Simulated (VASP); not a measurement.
GeH:

```
Ge H
1.0
     4.04858    0.00000    0.00000
    -2.02429    3.50617    0.00000
     0.00000    0.00000    4.75599
Ge H
2 2
Direct
  0.33333 0.66667 0.57632
  0.66667 0.33333 0.42368
  0.33333 0.66667 0.90126
  0.66667 0.33333 0.09874
```

Measurements of this composition are mostly on another form, of space group No. 186.

Base run:

```yaml
Program: VASP 6.6.1
Functional: HSE06
Potentials_or_basis: VASP PAW PBE potentials, release 64 (Ge_d, H)
Cutoff: 520 eV
k_mesh: 6 × 6 × 4
Occupations: gaussian, width 0.05 eV
Spin: no spin polarisation
```

Its results: band gap on the k mesh 1.57 eV, direct; pressure -0.2 GPa; largest force 0.222 eV/Å.

Question: The run is repeated on the same cell with these changes: functional from HSE06 to PBE; dispersion from none to D3(BJ). What comes out?

Answer: Band gap on the k mesh 0.79 eV, direct; pressure 0.0 GPa; largest force 0.017 eV/Å.

Several settings changed at once, so the effect can't be laid on one alone.

Caveats: the PAW data sets were made with another functional, which shifts forces and pressure a little (some runs).

A k mesh can miss the band edges.

Wall-clock times with 4 atoms in the input: PBE+D3(BJ) single point, 15 s; HSE06 single point, 34 min. They ran on one MPI rank of Intel Xeon 6975P-C (Granite Rapids). Launch command: `mpirun -np 1 vasp_std > vasp.out`. This isn't a like-for-like benchmark. The hosts were shared with other jobs.
